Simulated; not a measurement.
Computed with DFT PBE, scalar-relativistic, plane waves, PAW. Settings: cutoff 420 eV, Γ-centred meshes spaced at most about 0.3 Å⁻¹, and about 0.25 Å⁻¹ or finer for metals (2π included), Gaussian smearing. No spin polarisation.

All energies are static (0 K, no zero-point motion).

Two relaxed structures of ScIn3N2:

A.

```yaml
crystal:
  lattice:
    - [3.12573, 0.00000, 0.00000]
    - [0.00000, 3.12573, 0.00000]
    - [0.00000, 0.00000, 11.51892]
  atoms:
    - { symbol: Sc, position: [0.50000, 0.50000, 0.09156] }
    - { symbol: In, position: [0.00000, 0.00000, 0.56491] }
    - { symbol: In, position: [0.00000, 0.00000, 0.30703] }
    - { symbol: In, position: [0.50000, 0.50000, 0.81499] }
    - { symbol: N, position: [0.00000, 0.00000, 0.10353] }
    - { symbol: N, position: [0.50000, 0.50000, 0.61799] }
```

B.

```yaml
crystal:
  lattice:
    - [3.30549, 0.00000, 0.00000]
    - [-1.65274, 2.86263, 0.00000]
    - [0.00000, 0.00000, 11.31684]
  atoms:
    - { symbol: Sc, position: [0.00000, 0.00000, 0.00000] }
    - { symbol: In, position: [0.66667, 0.33333, 0.23446] }
    - { symbol: In, position: [0.33333, 0.66667, 0.76554] }
    - { symbol: In, position: [0.00000, 0.00000, 0.50000] }
    - { symbol: N, position: [0.66667, 0.33333, 0.89148] }
    - { symbol: N, position: [0.33333, 0.66667, 0.10852] }
```

Task: Which form is favoured at zero pressure, and by what margin per atom?

Result: B is lower, by 191 meV/atom. A has space group P4mm (No. 99), 18.8 Å³/atom and no gap on its mesh; B has space group P-3m1 (No. 164), 17.8 Å³/atom and no gap. Counting N atoms around In and Sc (those within 1.25 times the shortest such distance or 1.15 times the sum of covalent radii; a plus sign parts nearer from farther groups; the shortest distance is added where it is long for a bond; a slash parts the counts of unlike sites), A has Sc 4, In 1/4 and B has Sc 6, In 3/6+6 from 4.8 Å. The denser one is the lower, and pressure would at first widen the difference. In A, Sc is surrounded by 4 N at 2.21 Å, 4 Sc at 3.13 Å and 5 In at 3.19–3.32 Å; around In on its first site lie 4 N at 2.29 Å and 5 In at 2.97–3.13 Å; around N on its first site lie 4 Sc at 2.21 Å and 1 In at 2.34 Å; 3 more sites not described. In B, Sc is surrounded by 6 N at 2.27 Å, 6 In at 3.27 Å and 6 Sc at 3.31 Å; In on a site of symmetry 3m has 3 N at 2.38 Å, 3 Sc at 3.27 Å, 6 In at 3.31 Å and 3 In at 3.56 Å; N is surrounded by 3 Sc at 2.27 Å and 3 In at 2.38 Å; 1 more site not described. Both come from invented guesses.

Cells relaxed within their symmetry can be saddle points.
